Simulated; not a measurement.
Input deck for the program, then the block of the output on the nuclei.

The cell is a COD entry, relaxed with PBE at fixed cell and then changed (z stretched by 3 %, ions relaxed).

```yaml
crystal:
  lattice:
    - [4.99, 0.0, 0.0]
    - [0.0, 5.05, 0.0]
    - [-0.88509, 0.0, 5.2778436]
  atoms:
    - { symbol: Ta, position: [0.2937587584, 0.0456425054, 0.2158613039] }
    - { symbol: Ta, position: [0.7062412416, 0.5456425054, 0.2841386961] }
    - { symbol: Ta, position: [0.7062412416, 0.9543574946, 0.7841386961] }
    - { symbol: Ta, position: [0.2937587584, 0.4543574946, 0.7158613039] }
    - { symbol: "N", position: [0.4428338356, 0.7558993651, 0.4797965817] }
    - { symbol: "N", position: [0.5571661644, 0.2558993651, 0.0202034183] }
    - { symbol: "N", position: [0.5571661644, 0.2441006349, 0.5202034183] }
    - { symbol: "N", position: [0.4428338356, 0.7441006349, 0.9797965817] }
    - { symbol: O, position: [0.0620946046, 0.3258170329, 0.3467165315] }
    - { symbol: O, position: [0.9379053954, 0.8258170329, 0.1532834685] }
    - { symbol: O, position: [0.9379053954, 0.6741829671, 0.6532834685] }
    - { symbol: O, position: [0.0620946046, 0.1741829671, 0.8467165315] }
kpoints:
  mp_grid: { grid: [6, 6, 6] }
scf:
  occupations: { method: fermi_dirac, width: 0.02 }
hamiltonian:
  xc: pbe
  pseudopotentials: { kind: paw }
output:
  forces: true
  stress: true
  populations: true
  efg:
    quadrupole_moments_barn: { Ta: 3.17, "N": 0.02044, O: -0.02558 }
    contact_densities: true
relax:
  f_tol: 0.02
  max_steps: 60
```

```sh
dft run input.yaml --threads 4 --pin off --max-ram 8192MiB --backend cpu --events-out ev --progress --plain --runs-dir out
```

The run relaxes the ions first, and the block belongs to the relaxed positions.

Of the output, the block on the nuclei alone is shown; the set-up, the SCF iterations, energies, forces and stress are cut. One atom of each set with nearly equal values is shown.

```
--- PAW observables at the nuclei: V_zz in 10²¹ V/m², potentials from the cell's mean, atoms counted from 1 ---
  atom   1  Ta V_zz =   -13.312602   η = 0.3611   by run symmetry: allowed   C_q = -1020.4144 MHz
            electrostatic potential = -14492.001420 V   contact ρ = 8154508.963390 e/Å³
  atom   5  N  V_zz =    +1.195141   η = 0.4655   by run symmetry: allowed   C_q = +0.5907 MHz
            electrostatic potential = -523.457812 V   contact ρ = 1414.742657 e/Å³
  atom   9  O  V_zz =    -3.081895   η = 0.8466   by run symmetry: allowed   C_q = +1.9062 MHz
            electrostatic potential = -631.013875 V   contact ρ = 2156.859382 e/Å³
```

The relaxation (6 steps) took 54 s of wall time (3.2 min of CPU time) and 0.97 GiB at its peak, on 4 threads of Intel Xeon Platinum 8259CL CPU @ 2.50GHz (Skylake/Cascade Lake) (x86_64; 16 cores open to the job, memory cap 8.0 GiB, no GPU), a shared host with a load of 0.7 a core.

Without spin–orbit coupling the gradients at and beside Ta can be off by some per cent, at some sites by more. With these PAW files V_zz is typically within 2 to 3 % of all-electron values, but misses above 10 % occur on Ta.
